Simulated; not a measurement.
Cu Kα1 powder pattern (kinematic, no thermal factors).
```csv
2θ (°),relative intensity
11.15,8
16.75,4
22.40,2
28.10,2
32.00,3
32.50,55
33.88,58
33.98,68
36.33,100
39.41,31
43.10,16
47.29,2
51.90,16
56.89,19
57.03,48
62.22,28
64.77,1
67.20,6
67.88,10
68.01,44
68.07,9
69.52,15
71.28,5
71.53,6
73.89,3
74.08,3
80.72,4
84.81,6
87.07,3
89.41,10
```

The pattern is computed from a structure relaxed with DFT PBE, scalar-relativistic, plane waves, PAW. No spin polarisation. Its elements are C, Ge, Si.

Question: Give the structure.

Answer: SiGe$_{5}$C$_{6}$.
Space group P3m1 (No. 156). a = 3.227 Å, b = 3.227 Å, c = 15.864 Å, α = 90.00°, β = 90.00°, γ = 120.00°
```csv
atom,site,symmetry,x,y,z
Si,1a,3m.,0.0000,0.0000,0.9989
Ge,1b,3m.,0.3333,0.6667,0.8360
Ge,1c,3m.,0.6667,0.3333,0.3314
Ge,1c,3m.,0.6667,0.3333,0.6681
Ge,1b,3m.,0.3333,0.6667,0.1633
Ge,1a,3m.,0.0000,0.0000,0.5000
C,1a,3m.,0.0000,0.0000,0.8791
C,1a,3m.,0.0000,0.0000,0.3738
C,1b,3m.,0.3333,0.6667,0.7105
C,1c,3m.,0.6667,0.3333,0.2058
C,1c,3m.,0.6667,0.3333,0.5426
C,1b,3m.,0.3333,0.6667,0.0366
```

A pattern alone doesn't exclude other cells with like lines; this is the one computed.

The structure comes from a generated guess; another structure or a mixture of phases may lie lower.

Wall times with 12 atoms in the input, where recorded: PBE cell relaxation, 2.8 min; PBE single point, 5 min. They ran on one thread of Arm Neoverse V1. The times give a sense of scale, and aren't a controlled comparison. The hosts were shared, and the program was a development build.
